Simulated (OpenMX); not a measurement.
# AgAu (Fm-3m) in OpenMX: notebook, part 3 of 3

OpenMX 3.8.5.

## Step 4: Single point, PBE

This run uses another cell than the first one, of 16.56 Å³/atom, 1.091 times its volume.

Contents of AgAu.dat:

```
System.CurrrentDirectory             ./
System.Name                          AgAu
DATA.PATH                            ./DFT_DATA13
level.of.stdout                      1
level.of.fileout                     0
Species.Number                       2
<Definition.of.Atomic.Species
  Ag  Ag7.0-s3p2d2           Ag_PBE13
  Au  Au7.0-s3p2d2f1         Au_PBE13
Definition.of.Atomic.Species>

Atoms.Number                         2
Atoms.SpeciesAndCoordinates.Unit     FRAC
<Atoms.SpeciesAndCoordinates
    1  Ag    0.5000000000    0.5000000000    0.5000000000   8.500  8.500
    2  Au    0.0000000000    0.0000000000    0.0000000000   8.500  8.500
Atoms.SpeciesAndCoordinates>

Atoms.UnitVectors.Unit               Ang
<Atoms.UnitVectors
     0.0000000000    2.5488569422    2.5488569422
     2.5488569422    0.0000000000    2.5488569422
     2.5488569422    2.5488569422    0.0000000000
Atoms.UnitVectors>

scf.XcType                           GGA-PBE
scf.SpinPolarization                 off
scf.ElectronicTemperature            580.226
scf.energycutoff                     400.0
scf.maxIter                          100
scf.EigenvalueSolver                 band
scf.Kgrid                            7 7 7
scf.Mixing.Type                      rmm-diisk
scf.Init.Mixing.Weight               0.05
scf.Min.Mixing.Weight                0.001
scf.Max.Mixing.Weight                0.3
scf.Mixing.History                   25
scf.Mixing.StartPulay                8
scf.criterion                        1.0e-8
scf.stress.tensor                    on
MD.Type                              nomd
```

Potentials or basis: OpenMX 2013 PBE set, Ag7.0-s3p2d2, Au7.0-s3p2d2f1, grid cutoff 400 Ry.

Command:

```bash
$ openmx AgAu.dat -nt 1 > AgAu.std
```

AgAu.out:

```text
Required cutoff energy (Ryd) for 3D-grids = 400.0000
      Used cutoff energy (Ryd) for 3D-grids = 390.8485, 390.8485, 390.8485
  Num. of grids of a-, b-, and c-axes = 35, 35, 35

  Num.Grid1.    35
  Num.Grid2.    35
  Num.Grid3.    35

  Cell_Volume =    223.492464950003 (Bohr^3)
  GridVol     =      0.005212652244 (Bohr^3)
  Cell vectors (bohr) of the grid cell (gtv)
    gtv_a =  0.000000000000,  0.137618320138,  0.137618320138
    gtv_b =  0.137618320138,  0.000000000000,  0.137618320138
    gtv_c =  0.137618320138,  0.137618320138,  0.000000000000
    |gtv_a| =  0.194621694771
    |gtv_b| =  0.194621694771
    |gtv_c| =  0.194621694771

***********************************************************

***********************************************************
                  SCF history at MD= 1
***********************************************************

   SCF=   1  NormRD=  1.000000000000  Uele= -32.398025210045
   SCF=   2  NormRD=  0.873021159841  Uele= -32.517047019569
   SCF=   3  NormRD=  0.528087831171  Uele= -32.934005063455
[... 214 lines left out ...]
  px          0    0.990912027  0.990912027   1.981824054   0.000000000
  py          0    0.990912037  0.990912037   1.981824074   0.000000000
  pz          0    0.990912038  0.990912038   1.981824076   0.000000000
   sum over m      2.972736102  2.972736102   5.945472204   0.000000000
  px          1    0.118235205  0.118235205   0.236470411   0.000000000
  py          1    0.118234516  0.118234516   0.236469033   0.000000000
  pz          1    0.118234544  0.118234544   0.236469088   0.000000000
   sum over m      0.354704266  0.354704266   0.709408532   0.000000000
   sum over m+mul  3.327440368  3.327440368   6.654880736   0.000000000
  d3z^2-r^2   0    0.937940167  0.937940167   1.875880333   0.000000000
  dx^2-y^2    0    0.937940108  0.937940108   1.875880216   0.000000000
  dxy         0    0.978972058  0.978972058   1.957944115   0.000000000
  dxz         0    0.978972070  0.978972070   1.957944140   0.000000000
  dyz         0    0.978971986  0.978971986   1.957943972   0.000000000
   sum over m      4.812796388  4.812796388   9.625592776   0.000000000
  d3z^2-r^2   1    0.004591256  0.004591256   0.009182513   0.000000000
  dx^2-y^2    1    0.004591337  0.004591337   0.009182674   0.000000000
  dxy         1    0.010039035  0.010039035   0.020078069   0.000000000
  dxz         1    0.010039039  0.010039039   0.020078077   0.000000000
  dyz         1    0.010039022  0.010039022   0.020078043   0.000000000
   sum over m      0.039299688  0.039299688   0.078599376   0.000000000
   sum over m+mul  4.852096076  4.852096076   9.704192152   0.000000000
  f5z^2-3r^2  0    0.006534988  0.006534988   0.013069977   0.000000000
  f5xz^2-xr^2 0    0.009057105  0.009057105   0.018114210   0.000000000
  f5yz^2-yr^2 0    0.009057107  0.009057107   0.018114215   0.000000000
  fzx^2-zy^2  0    0.010570383  0.010570383   0.021140767   0.000000000
  fxyz        0    0.002001077  0.002001077   0.004002153   0.000000000
  fx^3-3*xy^2 0    0.008048272  0.008048272   0.016096545   0.000000000
  f3yx^2-y^3  0    0.008048266  0.008048266   0.016096533   0.000000000
   sum over m      0.053317199  0.053317199   0.106634399   0.000000000
   sum over m+mul  0.053317199  0.053317199   0.106634399   0.000000000

***********************************************************
       xyz-coordinates (Ang) and forces (Hartree/Bohr)
***********************************************************

<coordinates.forces
  2
    1    Ag     2.54886   2.54886   2.54886  -0.000000000075  0.000000000000 -0.000000000000
    2    Au     0.00000   0.00000   0.00000   0.000000000075 -0.000000000000  0.000000000000
coordinates.forces>

***********************************************************
       Fractional coordinates of the final structure
***********************************************************

     1     Ag     0.50000000000000   0.50000000000000   0.50000000000000
     2     Au     0.00000000000000   0.00000000000000   0.00000000000000
```

Results:

* Free energy: -5976.6651 eV
* Pressure: 42.0 GPa
* Band gap on the k mesh: none (metal or under the smearing width)
* Mulliken charges: Ag +0.41; Au -0.41 e

Caveat: Mulliken charges move with the basis; the basis of atomic orbitals isn't converged, which shifts pressures, moduli and gaps.

## Step 5: Single point, PBE

This run uses another cell than the first one, of 17.25 Å³/atom, 1.136 times its volume.

Changes to AgAu.dat since step 4:

```diff
@@ -20,5 +20,5 @@
 <Atoms.UnitVectors
-     0.0000000000    2.5488569422    2.5488569422
-     2.5488569422    0.0000000000    2.5488569422
-     2.5488569422    2.5488569422    0.0000000000
+     0.0000000000    2.5837771300    2.5837771300
+     2.5837771300    0.0000000000    2.5837771300
+     2.5837771300    2.5837771300    0.0000000000
 Atoms.UnitVectors>
```

Command:

```bash
$ openmx AgAu.dat -nt 1 > AgAu.std
```

It converged, with:

- Free energy: -5976.9733 eV
- Pressure: 30.7 GPa
- Band gap on the k mesh: none (metal or under the smearing width)
- Mulliken charges: Ag +0.38; Au -0.38 e

Levels at points of the mesh, in eV from the Fermi level:
| k point | band 13 | band 14 | band 15 | band 16 | band 17 | band 18 | band 19 | band 20 | band 21 | band 22 |
| --- | --- | --- | --- | --- | --- | --- | --- | --- | --- | --- |
| (0.00, 0.00, 0.00) | -1.77 | -1.75 | -1.75 | -0.39 | -0.39 | 9.97 | 9.97 | 9.98 | 11.44 | 16.81 |

Caveat: Mulliken charges move with the basis; the basis of atomic orbitals isn't converged, which shifts pressures, moduli and gaps. Spin-orbit coupling is left out, which matters for the levels of Au.

## Step 6: Single point, PBE

This run uses another cell than the first one, of 17.94 Å³/atom, 1.182 times its volume.

Changes to AgAu.dat since step 5:

```diff
@@ -20,5 +20,5 @@
 <Atoms.UnitVectors
-     0.0000000000    2.5837771300    2.5837771300
-     2.5837771300    0.0000000000    2.5837771300
-     2.5837771300    2.5837771300    0.0000000000
+     0.0000000000    2.6177780966    2.6177780966
+     2.6177780966    0.0000000000    2.6177780966
+     2.6177780966    2.6177780966    0.0000000000
 Atoms.UnitVectors>
```

Potentials or basis: OpenMX 2013 PBE set, Ag7.0-s3p2d2, Au7.0-s3p2d2f1, grid cutoff 400 Ry.

Command:

```bash
$ openmx AgAu.dat -nt 1 > AgAu.std
```

It converged, with:

```
Free energy            : -5977.1999 eV
Pressure               : 22.3 GPa
Band gap on the k mesh : none (metal or under the smearing width)
Mulliken charges       : Ag +0.36; Au -0.36 e
```

Levels at points of the mesh, in eV from the Fermi level:
```
           k point  band 13  band 14  band 15  band 16  band 17  band 18  band 19  band 20  band 21  band 22
(0.00, 0.00, 0.00)    -1.80    -1.78    -1.78    -0.51    -0.51     9.70     9.70     9.71    11.42    16.37
```

Caveat: Mulliken charges move with the basis; the basis of atomic orbitals isn't converged, which shifts pressures, moduli and gaps. The run has no spin-orbit coupling, so splittings on Au are missing.

## Step 7: Single point, PBE

This run uses another cell than the first one, of 18.63 Å³/atom, 1.227 times its volume.

Changes to AgAu.dat since step 6:

```diff
@@ -20,5 +20,5 @@
 <Atoms.UnitVectors
-     0.0000000000    2.6177780966    2.6177780966
-     2.6177780966    0.0000000000    2.6177780966
-     2.6177780966    2.6177780966    0.0000000000
+     0.0000000000    2.6509180463    2.6509180463
+     2.6509180463    0.0000000000    2.6509180463
+     2.6509180463    2.6509180463    0.0000000000
 Atoms.UnitVectors>
```

Command:

```bash
$ openmx AgAu.dat -nt 1 > AgAu.std
```

Results (log left out):

```yaml
Free_energy: -5977.3614 eV
Pressure: 15.6 GPa
Band_gap_on_the_k_mesh: none (metal or under the smearing width)
Mulliken_charges: Ag +0.34; Au -0.34 e
```

Levels at points of the mesh, in eV from the Fermi level:
```
           k point  band 15  band 16  band 17  band 18  band 19  band 20
(0.00, 0.00, 0.00)    -1.84    -0.65    -0.65     9.42     9.42     9.43
```

Caveat: Mulliken charges move with the basis; the basis of atomic orbitals isn't converged, which shifts pressures, moduli and gaps. Spin-orbit coupling is left out, which matters for the levels of Au.

## Step 8: Summary

```tsv
cell	gap on the mesh (eV)	pressure (GPa)
Fm-3m, 15.18 Å³/atom	none	72.2
Fm-3m, 15.87 Å³/atom	none	55.8
Fm-3m, 16.56 Å³/atom	none	42.0
Fm-3m, 17.25 Å³/atom	none	30.7
Fm-3m, 17.94 Å³/atom	none	22.3
Fm-3m, 18.63 Å³/atom	none	15.6
```

Alike in all rows: task single point; level PBE; potentials or basis OpenMX 2013 PBE set, Ag7.0-s3p2d2, Au7.0-s3p2d2f1, grid cutoff 400 Ry; no spin polarisation; k mesh 7 × 7 × 7; smearing fermi-dirac 0.05 eV.

Caveats: the basis of atomic orbitals isn't converged, which shifts pressures, moduli and gaps; the cell as given lies far from equilibrium (some runs).

Absolute energies hang on the potentials; compare differences alone.
